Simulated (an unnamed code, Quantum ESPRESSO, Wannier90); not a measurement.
# armchair graphene ribbon, 8 dimer lines: Wannier functions and conductance, part 2 of 6

How many channels does the wire offer, and does a small Wannier basis get them right? The wire: armchair graphene ribbon, 8 dimer lines.

Quantum ESPRESSO 7.5 and Wannier90 3.1.0; plane-wave DFT, PBE, GBRV ultrasoft pseudopotentials; cross-check by the unnamed code with PAW datasets.

So far. Step 2 (Self-consistent run): The run needed 17 iterations to bring the estimated error under 1e-07 Ry; the largest force on any atom, held or free, is 2.25 eV/Å.

### 3. Full uniform mesh without symmetry

Wannier90 needs the states on a whole uniform mesh, listed point by point, without symmetry.

nscf.in reads:

```
&control
  prefix = 'nscf'
  outdir = './out'
  pseudo_dir = './pseudo'
  calculation = 'nscf'
/
&system
  ibrav = 0
  nat = 20
  ntyp = 2
  ecutwfc = 34
  ecutrho = 170
  occupations = 'smearing'
  smearing = 'mv'
  degauss = 0.005
  nosym = .true.
  noinv = .true.
  nbnd = 56
/
&electrons
  conv_thr = 1e-09
  mixing_beta = 0.4
  electron_maxstep = 120
  mixing_mode = 'local-TF'
  diago_full_acc = .true.
/
ATOMIC_SPECIES
  C   12.0110  c_pbe_v1.2.uspp.F.UPF
  H   1.0080  h_pbe_v1.4.uspp.F.UPF
CELL_PARAMETERS angstrom
  18.49622789386740 0.00000000000000 0.00000000000000
  0.00000000000000 9.00000000000000 0.00000000000000
  0.00000000000000 0.00000000000000 4.26000000000000
ATOMIC_POSITIONS crystal
  C   -0.232704002000 0.000000000000 0.000000000000
  C   -0.099730287000 0.000000000000 0.000000000000
  C   0.033243429000 0.000000000000 0.000000000000
  C   0.166217144000 0.000000000000 0.000000000000
  H   0.283739689000 0.000000000000 0.038732394400
  H   -0.283739689000 0.000000000000 0.127934272300
  C   -0.166217144000 0.000000000000 0.166666666700
  C   -0.033243429000 0.000000000000 0.166666666700
  C   0.099730287000 0.000000000000 0.166666666700
  C   0.232704002000 0.000000000000 0.166666666700
  C   -0.166217144000 0.000000000000 0.500000000000
  C   -0.033243429000 0.000000000000 0.500000000000
  C   0.099730287000 0.000000000000 0.500000000000
  C   0.232704002000 0.000000000000 0.500000000000
  H   -0.283739689000 0.000000000000 0.538732394400
  H   0.283739689000 0.000000000000 0.627934272300
  C   -0.232704002000 0.000000000000 0.666666666700
  C   -0.099730287000 0.000000000000 0.666666666700
  C   0.033243429000 0.000000000000 0.666666666700
  C   0.166217144000 0.000000000000 0.666666666700
K_POINTS crystal
8
  0.0000000000 0.0000000000 0.0000000000 0.125
  0.0000000000 0.0000000000 0.1250000000 0.125
  0.0000000000 0.0000000000 0.2500000000 0.125
  0.0000000000 0.0000000000 0.3750000000 0.125
  0.0000000000 0.0000000000 0.5000000000 0.125
  0.0000000000 0.0000000000 0.6250000000 0.125
  0.0000000000 0.0000000000 0.7500000000 0.125
  0.0000000000 0.0000000000 0.8750000000 0.125
```

Run with:

```sh
cp -r out/scf.save out/nscf.save
cp out/scf.xml out/nscf.xml
OMP_NUM_THREADS=1 mpirun -n 4 pw.x -nk 1 -in nscf.in > nscf.out
```

Output:

```text
[banner, memory and clock lines left out]
Program PWSCF v.7.5 starts
[citation notice left out]

[...]
bravais-lattice index     =            0
     lattice parameter (alat)  =      34.9528  a.u.
     unit-cell volume          =    4785.5502 (a.u.)^3
     number of atoms/cell      =           20
     number of atomic types    =            2
     number of electrons       =        68.00
     number of Kohn-Sham states=           56
     kinetic-energy cutoff     =      34.0000  Ry
     charge density cutoff     =     170.0000  Ry
     Exchange-correlation=  SLA  PW   PBX  PBC
                           (   1   4   3   4   0   0   0)

[...]
PseudoPot. # 1 for C  read from file:
     ./pseudo/c_pbe_v1.2.uspp.F.UPF
     Pseudo is Ultrasoft + core correction, Zval =  4.0
     Generated by new atomic code, or converted to UPF format
     Using radial grid of  721 points,  4 beta functions with:
                l(1) =   0
                l(2) =   0
                l(3) =   1
                l(4) =   1
     Q(r) pseudized with  8 coefficients,  rinner =    1.100   1.100   1.100

     PseudoPot. # 2 for H  read from file:
     ./pseudo/h_pbe_v1.4.uspp.F.UPF
     Pseudo is Ultrasoft, Zval =  1.0
     Generated by new atomic code, or converted to UPF format
     Using radial grid of  615 points,  2 beta functions with:
                l(1) =   0
                l(2) =   0
     Q(r) pseudized with  8 coefficients,  rinner =    0.700

     atomic species   valence    mass     pseudopotential
     C                 4.00    12.01100     C ( 1.00)
     H                 1.00     1.00800     H ( 1.00)

     No symmetry found

[...]
number of k points=     8  Marzari-Vanderbilt smearing, width (Ry)=  0.0050
[...]
Dense  grid:   179239 G-vectors     FFT dimensions: ( 150,  72,  36)

     Smooth grid:   128059 G-vectors     FFT dimensions: ( 135,  64,  30)

     The potential is recalculated from file :
     ./out/nscf.save/charge-density

     negative rho (up, down):  1.051E-03 0.000E+00
     Starting wfcs are   68 randomized atomic wfcs

     Band Structure Calculation
     Davidson diagonalization with overlap

     ethr =  1.47E-12,  avg # of iterations = 67.0
     Minimization algorithm failed to find Fermi energy: reverting to bisection
     Possible cause: smearing is larger than the electronic band-gap.

     End of band structure calculation

          k = 0.0000 0.0000 0.0000 ( 16101 PWs)   bands (ev):

   -20.9237 -20.1916 -19.0636 -17.6049 -15.9203 -15.6828 -15.0314 -14.6919
   -14.3822 -14.1985 -14.0280 -12.7097 -11.9208 -11.3917 -11.1133 -10.7313
    -9.8212  -9.3427  -9.1694  -8.9974  -8.5084  -8.1815  -7.6409  -7.5462
    -6.9272  -6.1435  -5.9735  -5.3132  -5.0495  -4.9689  -3.6962  -3.4881
    -2.8465  -1.7517  -1.5177  -0.5274  -0.0215   0.2457   1.2072   1.6126
     1.6443   2.3781   2.3783   2.9396   3.0515   3.2280   3.3737   3.7382
     3.8003   4.4751   4.7458   4.7545   4.9172   5.0681   5.2957   5.5971

          k = 0.0000 0.0000 0.5427 ( 16041 PWs)   bands (ev):

   -20.8314 -20.1001 -18.9736 -17.5196 -16.5680 -15.9459 -15.8216 -15.0435
   -13.7466 -13.6602 -13.3223 -13.2074 -11.6691 -11.3434 -11.1031 -10.2691
    -9.7537  -9.5969  -8.8871  -8.8125  -8.3880  -8.0737  -7.8916  -7.3745
    -6.8261  -6.2536  -6.1019  -5.2659  -5.2334  -5.1715  -4.2382  -3.5119
    -3.4660  -2.6280  -0.6938   0.1271   0.1572   0.6420   1.3322   1.7361
     1.7708   2.1305   2.5012   3.0652   3.1941   3.3543   3.5330   3.8635
     3.9269   4.4426   4.5966   4.8825   5.0864   5.1904   5.4161   5.6970

[...]
the Fermi energy is    -1.6891 ev
     (compare with:    -1.6886 eV, computed in scf)

[...]
```

[end of part 2 of 6]

[Logs are printed without paths, hosts, clocks, repeated set-up lines and the standing remarks that a program may print on its own settings, such as how far it seeks lower states.]

[Hosts, paths, dates, database ids (printed as entryN), source tags and the programs' standing remarks are cut or masked in the printed files.]

[Maps of the electrostatic potential energy from the unnamed code leave out the sawtooth potential of an applied field or a dipole correction, so their vacuum need not be flat; planar profiles and work functions include it.]
